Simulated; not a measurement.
A relaxation of cell and atoms of Be₃CdSe₄ in the borrowed Mg3NiO4 type (No. 221) with the program, at the level PBEsol. It starts from a supercell of the end of a PBEsol relaxation, slightly strained and with each coordinate displaced at random by about 0.15 Å.

```yaml
crystal:
  lattice:
    - [5.16334315, -0.0040055643, 0.0027009614]
    - [-0.0040055643, 5.1665108493, -0.0302119185]
    - [0.0027009614, -0.0302119185, 5.148946613]
  atoms:
    - { symbol: Be, position: [-0.0184579093, 0.5857286913, 0.5026019046] }
    - { symbol: Be, position: [0.4815968052, -0.0361059993, 0.4681623311] }
    - { symbol: Be, position: [0.4850460211, 0.4782170503, -0.0301593793] }
    - { symbol: Cd, position: [-0.0136856495, -0.0100172109, 0.0259395235] }
    - { symbol: Se, position: [0.5038610189, 0.437857277, 0.4808658433] }
    - { symbol: Se, position: [0.4842338007, 0.01729844, -0.0265886677] }
    - { symbol: Se, position: [0.0055858302, -0.0128719164, 0.5111677426] }
    - { symbol: Se, position: [0.031684567, 0.4697554219, 0.03803351] }
kpoints:
  mp_grid: { grid: [4, 4, 4] }
hamiltonian:
  xc: pbesol
scf:
  occupations: { method: fermi_dirac, width: 0.05 }
relax:
  f_tol: 0.01
  cell: {}
  max_steps: 120
```

Of the 26 recorded frames of the trajectory, 18 are shown, each with fractional positions and then forces in eV/Å along x, y and z. Some frames, the last among them, repeat a geometry solved again on a basis re-selected at its cell; pressure is positive in compression.

Step 1: energy 0.0 meV/atom from step 1, largest force component 1.733 eV/Å, pressure +2.45 GPa; a = 5.163 Å, b = 5.167 Å, c = 5.149 Å, α = 90.67°, β = 89.94°, γ = 90.09°
```
Be 0.9815 0.5857 0.5026    -0.305  -1.192  -0.437
Be 0.4816 0.9639 0.4682    -0.234   0.321   0.033
Be 0.4850 0.4782 0.9698    -0.354  -0.344  -0.149
Cd 0.9863 0.9900 0.0259    -0.543  -0.965  -0.703
Se 0.5039 0.4379 0.4809     0.596   1.060   0.585
Se 0.4842 0.0173 0.9734     0.748  -0.691   0.051
Se 0.0056 0.9871 0.5112     0.161   0.078   0.803
Se 0.0317 0.4698 0.0380    -0.068   1.733  -0.182
```

Step 2: energy -68.2 meV/atom from step 1, largest force component 0.577 eV/Å, pressure +0.19 GPa; a = 5.204 Å, b = 5.210 Å, c = 5.176 Å, α = 90.57°, β = 89.29°, γ = 90.71°
```
Be 0.9785 0.5648 0.4916    -0.509  -0.577  -0.440
Be 0.4768 0.9847 0.4710    -0.308   0.223   0.006
Be 0.4751 0.4622 0.9710    -0.398  -0.299  -0.301
Cd 0.9845 0.9888 0.0203     0.095   0.321  -0.069
Se 0.5184 0.4692 0.4964     0.423   0.112   0.356
Se 0.4951 0.9975 0.9751    -0.109   0.138   0.316
Se 0.0064 0.9701 0.5171     0.485   0.377  -0.010
Se 0.0249 0.4925 0.0276     0.321  -0.294   0.143
```

Step 3: energy -124.3 meV/atom from step 1, largest force component 0.617 eV/Å, pressure +0.33 GPa; a = 5.260 Å, b = 5.257 Å, c = 5.182 Å, α = 90.04°, β = 88.37°, γ = 91.15°
```
Be 0.9678 0.5472 0.4662    -0.465   0.145  -0.442
Be 0.4615 0.0192 0.4800    -0.379   0.359  -0.260
Be 0.4571 0.4376 0.9631    -0.332  -0.355  -0.452
Cd 0.9843 0.9875 0.0098     0.016   0.355  -0.048
Se 0.5400 0.4815 0.5183     0.174  -0.422   0.342
Se 0.4974 0.9983 0.0000    -0.095   0.451   0.403
Se 0.0197 0.9641 0.5106     0.617  -0.023   0.031
Se 0.0321 0.4945 0.0219     0.463  -0.510   0.426
```

Step 4: energy -183.2 meV/atom from step 1, largest force component 0.617 eV/Å, pressure +2.38 GPa; a = 5.331 Å, b = 5.295 Å, c = 5.185 Å, α = 89.92°, β = 87.38°, γ = 91.70°
```
Be 0.9560 0.5394 0.4423    -0.084   0.415  -0.158
Be 0.4425 0.0522 0.4790    -0.066   0.435  -0.617
Be 0.4400 0.4134 0.9510    -0.001  -0.222  -0.266
Cd 0.9844 0.9868 0.0028    -0.233   0.180  -0.153
Se 0.5551 0.4790 0.5389    -0.164  -0.481   0.126
Se 0.4980 0.0092 0.0248     0.205   0.208   0.457
Se 0.0381 0.9585 0.5047     0.165  -0.244   0.350
Se 0.0457 0.4914 0.0264     0.177  -0.291   0.260
```

Step 5: energy -235.6 meV/atom from step 1, largest force component 0.644 eV/Å, pressure +2.04 GPa; a = 5.412 Å, b = 5.359 Å, c = 5.292 Å, α = 90.63°, β = 86.65°, γ = 93.02°
```
Be 0.9468 0.5455 0.4304     0.078   0.454   0.002
Be 0.4288 0.0779 0.4538    -0.019   0.354  -0.644
Be 0.4345 0.3955 0.9408     0.121  -0.094  -0.102
Cd 0.9863 0.9839 0.0071    -0.190   0.044  -0.170
Se 0.5599 0.4696 0.5494    -0.180  -0.286   0.072
Se 0.5028 0.0161 0.0417     0.204  -0.025   0.326
Se 0.0431 0.9544 0.5109    -0.013  -0.318   0.422
Se 0.0576 0.4867 0.0359    -0.001  -0.129   0.094
```

Step 6: energy -268.3 meV/atom from step 1, largest force component 0.271 eV/Å, pressure +1.60 GPa; a = 5.448 Å, b = 5.399 Å, c = 5.407 Å, α = 91.40°, β = 85.07°, γ = 94.00°
```
Be 0.9421 0.5668 0.4202     0.096   0.224   0.105
Be 0.4154 0.1012 0.4261    -0.025   0.214  -0.271
Be 0.4392 0.3833 0.9317     0.094  -0.008  -0.132
Cd 0.9884 0.9681 0.0268    -0.097  -0.022  -0.137
Se 0.5596 0.4695 0.5495    -0.087  -0.161   0.096
Se 0.5072 0.0149 0.0409     0.084  -0.068   0.117
Se 0.0438 0.9550 0.5311    -0.005  -0.252   0.143
Se 0.0642 0.4712 0.0437    -0.059   0.074   0.080
```

Q: How does the relaxation go on, and where does it end?

A: The middle of the trajectory is left out here.
Step 7: energy -284.2 meV/atom from step 1, largest force component 0.194 eV/Å, pressure +0.29 GPa; a = 5.482 Å, b = 5.431 Å, c = 5.599 Å, α = 92.94°, β = 83.30°, γ = 95.05°
```
Be 0.9468 0.5710 0.4239     0.002   0.194   0.040
Be 0.4041 0.1206 0.4045    -0.012   0.034   0.004
Be 0.4388 0.3762 0.9215     0.052  -0.020  -0.059
Cd 0.9850 0.9588 0.0312    -0.014  -0.026  -0.132
Se 0.5632 0.4655 0.5556    -0.030  -0.039  -0.001
Se 0.5061 0.0191 0.0367     0.067  -0.059   0.056
Se 0.0478 0.9523 0.5399    -0.027  -0.129   0.070
Se 0.0681 0.4663 0.0568    -0.038   0.046   0.023
```

Step 8: energy -290.5 meV/atom from step 1, largest force component 0.269 eV/Å, pressure +0.02 GPa; a = 5.414 Å, b = 5.385 Å, c = 5.795 Å, α = 92.94°, β = 83.03°, γ = 94.58°
```
Be 0.9381 0.5821 0.4245     0.012  -0.055  -0.012
Be 0.3973 0.1310 0.4027     0.020  -0.075   0.052
Be 0.4433 0.3698 0.9220     0.004  -0.026   0.015
Cd 0.9989 0.9446 0.9977     0.147  -0.088  -0.185
Se 0.5565 0.4640 0.5673    -0.010   0.034  -0.028
Se 0.5166 0.0195 0.0516    -0.151   0.003  -0.053
Se 0.0391 0.9586 0.5306     0.015   0.066   0.269
Se 0.0700 0.4602 0.0737    -0.037   0.141  -0.058
```

Step 9: energy -291.9 meV/atom from step 1, largest force component 0.292 eV/Å, pressure -0.11 GPa; a = 5.357 Å, b = 5.339 Å, c = 5.951 Å, α = 92.87°, β = 82.73°, γ = 93.92°
```
Be 0.9326 0.5892 0.4241     0.013  -0.152  -0.037
Be 0.3962 0.1309 0.4083     0.138  -0.051  -0.179
Be 0.4422 0.3641 0.9202     0.000   0.019   0.160
Cd 0.0124 0.9376 0.9655     0.039  -0.056   0.292
Se 0.5516 0.4620 0.5740     0.043   0.055  -0.054
Se 0.5172 0.0186 0.0610    -0.029   0.081   0.043
Se 0.0388 0.9623 0.5359    -0.098   0.062  -0.196
Se 0.0690 0.4651 0.0810    -0.107   0.041  -0.029
```

Step 18: energy -497.2 meV/atom from step 1, largest force component 0.100 eV/Å, pressure -0.39 GPa; a = 3.830 Å, b = 6.431 Å, c = 6.194 Å, α = 90.19°, β = 89.93°, γ = 89.71°
```
Be 0.9941 0.5702 0.4373     0.015  -0.020  -0.039
Be 0.4895 0.0891 0.4333     0.004  -0.017   0.010
Be 0.4976 0.4077 0.9377    -0.007  -0.012   0.024
Cd 0.9998 0.8950 0.9202    -0.003   0.100   0.047
Se 0.4957 0.4172 0.5714    -0.035  -0.019   0.029
Se 0.4972 0.1042 0.0820    -0.004  -0.015  -0.082
Se 0.9892 0.9135 0.5114     0.056  -0.032   0.002
Se 0.9968 0.5329 0.0767    -0.026   0.014   0.009
```

Step 19: energy -497.9 meV/atom from step 1, largest force component 0.049 eV/Å, pressure +0.01 GPa; a = 3.806 Å, b = 6.445 Å, c = 6.185 Å, α = 90.45°, β = 89.97°, γ = 90.02°
```
Be 0.9948 0.5670 0.4375    -0.002  -0.004  -0.018
Be 0.4941 0.0862 0.4329     0.003  -0.010  -0.005
Be 0.4951 0.4100 0.9384     0.001  -0.003  -0.009
Cd 0.9961 0.8982 0.9205    -0.003   0.016   0.008
Se 0.4946 0.4139 0.5720     0.001   0.010   0.009
Se 0.4959 0.1079 0.0810    -0.001  -0.010   0.049
Se 0.9941 0.9098 0.5112     0.002   0.002  -0.023
Se 0.9952 0.5369 0.0766    -0.002  -0.001  -0.010
```

Step 20: energy -498.0 meV/atom from step 1, largest force component 0.011 eV/Å, pressure +0.02 GPa; a = 3.806 Å, b = 6.441 Å, c = 6.188 Å, α = 90.35°, β = 89.99°, γ = 90.01°
```
Be 0.9949 0.5663 0.4364     0.001  -0.005  -0.002
Be 0.4949 0.0855 0.4335     0.000   0.003   0.011
Be 0.4950 0.4102 0.9381     0.000  -0.005  -0.001
Cd 0.9951 0.8997 0.9207     0.000   0.008  -0.004
Se 0.4949 0.4136 0.5719     0.000  -0.002   0.001
Se 0.4951 0.1082 0.0825    -0.001  -0.005  -0.008
Se 0.9948 0.9090 0.5113     0.000   0.003  -0.001
Se 0.9951 0.5374 0.0757    -0.001   0.001   0.003
```

Step 21: energy -498.0 meV/atom from step 1, largest force component 0.002 eV/Å, pressure 0.00 GPa; a = 3.807 Å, b = 6.443 Å, c = 6.187 Å, α = 90.36°, β = 90.00°, γ = 90.01°
```
Be 0.9950 0.5662 0.4364     0.000  -0.002   0.000
Be 0.4950 0.0855 0.4338     0.000   0.001   0.001
Be 0.4950 0.4100 0.9382     0.000  -0.002  -0.001
Cd 0.9950 0.8998 0.9205     0.000   0.000   0.001
Se 0.4950 0.4136 0.5719     0.000  -0.001   0.001
Se 0.4950 0.1081 0.0825     0.000   0.001  -0.001
Se 0.9949 0.9091 0.5112     0.000   0.001  -0.001
Se 0.9950 0.5374 0.0756     0.000   0.002   0.000
```

Step 22: energy -519.6 meV/atom from step 1, largest force component 0.010 eV/Å, pressure +1.76 GPa; a = 3.807 Å, b = 6.443 Å, c = 6.187 Å, α = 90.36°, β = 90.00°, γ = 90.01°
```
Be 0.9950 0.5662 0.4364     0.000  -0.002  -0.001
Be 0.4950 0.0855 0.4338     0.000   0.001   0.002
Be 0.4950 0.4100 0.9382     0.000  -0.002   0.000
Cd 0.9950 0.8998 0.9205     0.000   0.010  -0.002
Se 0.4950 0.4136 0.5719     0.000  -0.001   0.001
Se 0.4950 0.1081 0.0825     0.000   0.000  -0.003
Se 0.9949 0.9091 0.5112     0.000   0.002   0.000
Se 0.9950 0.5374 0.0756     0.000  -0.008   0.002
```

Step 23: energy -525.3 meV/atom from step 1, largest force component 0.098 eV/Å, pressure +0.40 GPa; a = 3.769 Å, b = 6.583 Å, c = 6.226 Å, α = 90.21°, β = 90.00°, γ = 90.00°
```
Be 0.9950 0.5675 0.4363     0.000  -0.098   0.006
Be 0.4950 0.0835 0.4327     0.000   0.048  -0.007
Be 0.4950 0.4096 0.9385     0.000   0.011  -0.024
Cd 0.9949 0.8999 0.9216     0.001  -0.004   0.017
Se 0.4950 0.4098 0.5712     0.000   0.025   0.007
Se 0.4949 0.1119 0.0824    -0.001  -0.002   0.002
Se 0.9950 0.9058 0.5122    -0.001   0.017   0.000
Se 0.9950 0.5417 0.0751     0.000   0.004  -0.003
```

Step 24: energy -525.8 meV/atom from step 1, largest force component 0.020 eV/Å, pressure +0.02 GPa; a = 3.750 Å, b = 6.627 Å, c = 6.246 Å, α = 90.05°, β = 90.00°, γ = 90.00°
```
Be 0.9950 0.5650 0.4360     0.000   0.002   0.004
Be 0.4950 0.0842 0.4323     0.000  -0.012   0.010
Be 0.4950 0.4101 0.9379     0.000  -0.005   0.005
Cd 0.9948 0.9003 0.9224     0.001  -0.001  -0.020
Se 0.4950 0.4089 0.5713     0.000   0.000  -0.004
Se 0.4949 0.1136 0.0827     0.000   0.009  -0.001
Se 0.9950 0.9045 0.5127     0.000   0.005   0.011
Se 0.9950 0.5432 0.0748     0.000   0.001  -0.004
```

Step 25: energy -525.8 meV/atom from step 1, largest force component 0.002 eV/Å, pressure -0.01 GPa; a = 3.755 Å, b = 6.625 Å, c = 6.243 Å, α = 90.05°, β = 90.00°, γ = 90.01°
```
Be 0.9950 0.5650 0.4360     0.000  -0.001   0.000
Be 0.4951 0.0839 0.4326    -0.001  -0.001   0.000
Be 0.4950 0.4101 0.9380    -0.001   0.000   0.000
Cd 0.9947 0.9007 0.9222     0.001   0.000  -0.002
Se 0.4950 0.4089 0.5712     0.001   0.001   0.000
Se 0.4948 0.1136 0.0827     0.000  -0.001   0.001
Se 0.9951 0.9045 0.5127     0.000   0.002  -0.001
Se 0.9950 0.5432 0.0746     0.001   0.001   0.001
```

Step 26: energy -525.8 meV/atom from step 1, largest force component 0.002 eV/Å, pressure -0.02 GPa; a = 3.755 Å, b = 6.625 Å, c = 6.243 Å, α = 90.05°, β = 90.00°, γ = 90.01°
```
Be 0.9950 0.5650 0.4360     0.000  -0.001   0.000
Be 0.4951 0.0839 0.4326    -0.001  -0.001   0.000
Be 0.4950 0.4101 0.9380    -0.001   0.000   0.000
Cd 0.9947 0.9007 0.9222     0.001   0.000  -0.002
Se 0.4950 0.4089 0.5712     0.001   0.001   0.000
Se 0.4948 0.1136 0.0827     0.000  -0.001   0.001
Se 0.9951 0.9045 0.5127     0.000   0.002  -0.001
Se 0.9950 0.5432 0.0746     0.001   0.001   0.001
```

In 24 steps the volume changed by +13.1 %; between the first SCF and the last, each on a basis chosen for its cell, the energy fell by 526 meV an atom. Final cell: space group Pm (No. 6), monoclinic; a = 6.243 Å, b = 3.755 Å, c = 6.625 Å, β = 90.1° in the conventional setting, 19.42 Å³ an atom. Around Be lie 4 Se at 2.26–2.30 Å; around Be lie 4 Se at 2.19–2.32 Å; around Be lie 4 Se at 2.16–2.29 Å; around Cd lie 4 Se at 2.55–2.56 Å; around Se lie 4 Be at 2.29–2.32 Å; around Se lie 2 Be at 2.16–2.19 Å and 2 Cd at 2.55 Å; around Se lie 3 Be at 2.28–2.30 Å and 1 Cd at 2.56 Å; around Se lie 3 Be at 2.24–2.26 Å and 1 Cd at 2.55 Å.

Command: `dft run input.yaml --threads 4 --pin off --max-ram 4608MiB --backend cpu --events-out ev --progress --plain --runs-dir out`. It took 3.4 min on 4 threads of Arm Neoverse V1, on a shared host, load about 0.9 per core; peak host memory 0.6 GiB.

Simulation only: spin-unpolarised, and no claim that this is the phase found in nature.
